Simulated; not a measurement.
Energy, volume and coordination in HfGe₃

All numbers below come from DFT PBE, scalar-relativistic, plane waves, PAW. All cells share a 420 eV cutoff and Γ-centred k meshes spaced at most about 0.3 Å⁻¹ (about 0.25 or finer for metals, 2π included). No spin polarisation.

These are static total energies at zero pressure. Rows are sorted by volume; energies count from the lowest form computed. Coordination counts Ge atoms around Hf (those within 1.25 times the shortest such distance or 1.15 times the sum of covalent radii, 1.27 where that leaves under three; a plus sign parts nearer from farther groups). The table shows 6 of 7 forms computed.

| row | form | source | atoms | coordination | V (Å³/atom) | gap on mesh (eV) | ΔE (meV/atom) |
| --- | --- | --- | --- | --- | --- | --- | --- |
| 1 | Cu3Au (L1_2) type, Pm-3m | invented | 4 | Hf 12 | 18.4 | 0 | ? |
| 2 | Pmmn | invented | 8 | Hf 12 | 18.4 | 0 | 0 |
| 3 | Ni3Sn (D0_19) type, P6_3/mmc | invented | 8 | Hf 12 | 18.6 | 0 | 72 |
| 4 | BiF3 (D0_3) type, Fm-3m | invented | 4 | Hf 8+6 | 19.5 | 0 | 340 |
| 5 | P6_3/mmc | invented | 8 | Hf 5+6 | 20.8 | 0 | 228 |
| 6 | ReO3 type, Pm-3m | invented | 4 | Hf 6 | 35.1 | 0 | 731 |

The cell of row 1:

```
Hf Ge
1.0
     4.19209    0.00000    0.00000
     0.00000    4.19209    0.00000
     0.00000    0.00000    4.19209
Hf Ge
1 3
Direct
  0.00000 0.00000 0.00000
  0.00000 0.50000 0.50000
  0.50000 0.00000 0.50000
  0.50000 0.50000 0.00000
```

Problem. Estimate the missing energy, and say where the row ranks.

Solution. 104 meV/atom, which puts it above row 3 and below row 5. Counting Ge atoms around Hf, row 1 and the lowest form (row 2) both have Hf 12.

An observed structure of this formula, if there is one, may be missing.

Spin–orbit coupling, which can matter for Hf, is left out. Cells relaxed within their symmetry can be saddle points. Some structure types and database cells were kept out of the candidates from the start, so a known form may be missing.
